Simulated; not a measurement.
## HgO: from a first guess to the relaxed zincblende type

First guess:

```xyz
2
Lattice="0.0000 2.2323 2.2323 2.2323 0.0000 2.2323 2.2323 2.2323 0.0000" Properties=species:S:1:pos:R:3 pbc="T T T"
Hg    0.0000    0.0000    0.0000
O     1.1161    1.1161    1.1161
```

Computed with an electronic-structure code, DFT, PBE, PAW with the program's default frozen-core files, scalar-relativistic.

Cell and atoms relax within the symmetry of the start on a 13×13×13 k mesh with 0.08 eV Fermi–Dirac smearing.

The start is built from a prototype, known or not as a phase of this compound; the cutoff is 420 eV.

Spin–orbit coupling is left out, though it moves levels of the heavy atoms by tenths of an eV or more.

(1) What is the pressure of the first guess?

(2) What does it relax to?

(3) How much energy does the relaxation release?

## Answers

(1) 140.8 GPa.

(2) a = 5.293 Å, b = 5.293 Å, c = 5.293 Å, α = 90.00°, β = 90.00°, γ = 90.00° (conventional cell), 18.53 Å³ per atom:
```xyz
2
Lattice="0.0000 2.6463 2.6463 2.6463 0.0000 2.6463 2.6463 2.6463 0.0000" Properties=species:S:1:pos:R:3 pbc="T T T"
Hg    0.0000    0.0000    0.0000
O     1.3232    1.3232    1.3232
```

(3) 1996 meV/atom.

The run behind this (2 atoms in its input) took 81 s of wall time on one thread (processor not recorded). The program was a development build.
